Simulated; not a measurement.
Theory: DFT PBE, scalar-relativistic, plane waves, PAW. All cells share a 420 eV cutoff and Γ-centred k meshes spaced at most about 0.3 Å⁻¹ (about 0.25 or finer for metals, 2π included). No spin polarisation.

Temperature and zero-point effects are left out.

Question: Which of these relaxed structures of LaF is the lowest in energy?
1.

```
La F
1.0
     0.00000    2.66396    2.66396
     2.66396    0.00000    2.66396
     2.66396    2.66396    0.00000
La F
1 1
Direct
  0.00000 0.00000 0.00000
  0.50000 0.50000 0.50000
```

2.

```
La F
1.0
     3.59598    0.00000    0.00000
     0.00000    3.59598    0.00000
     0.00000    0.00000    3.64910
La F
1 1
Direct
  0.00000 0.00000 0.50000
  0.50000 0.50000 0.50000
```

3.

```
La F
1.0
     3.46768    0.00000    0.00000
    -1.73384    3.00310    0.00000
     0.00000    0.00000    3.94490
La F
1 1
Direct
  0.00000 0.00000 0.50000
  0.66667 0.33333 0.00000
```

4.

```
La F
1.0
     0.00000    2.94764    2.94764
     2.94764    0.00000    2.94764
     2.94764    2.94764    0.00000
La F
1 1
Direct
  0.50000 0.50000 0.50000
  0.75000 0.75000 0.75000
```

5.

```
La F
1.0
     4.03539    0.00000    0.00000
    -2.01770    3.49475    0.00000
     0.00000    0.00000    5.74001
La F
2 2
Direct
  0.33333 0.66667 0.25000
  0.66667 0.33333 0.75000
  0.00000 0.00000 0.50000
  0.00000 0.00000 0.00000
```

Answer: 5. The next of these, cell 1, lies 12 meV/atom higher. Forms: cell 5 anti-nickel arsenide type, P6_3/mmc; cell 1 rock salt type, Fm-3m; cell 4 zinc blende type, F-43m; cell 2 P4/mmm; cell 3 tungsten carbide type, P-6m2. Counting F atoms around La (those within 1.25 times the shortest such distance or 1.15 times the sum of covalent radii): cell 5 has La 6; cell 1 has La 6; cell 4 has La 4; cell 2 has La 4; cell 3 has La 6. All come from invented guesses. Shaken at random and relaxed again, cell 2 came back. Shaken at random and relaxed again, cell 5 came back.

For metals, differences of a few meV/atom aren't resolved. Cells without such a test can be saddle points. Some structure types and database cells were kept out of the candidates from the start, so a known form may be missing.
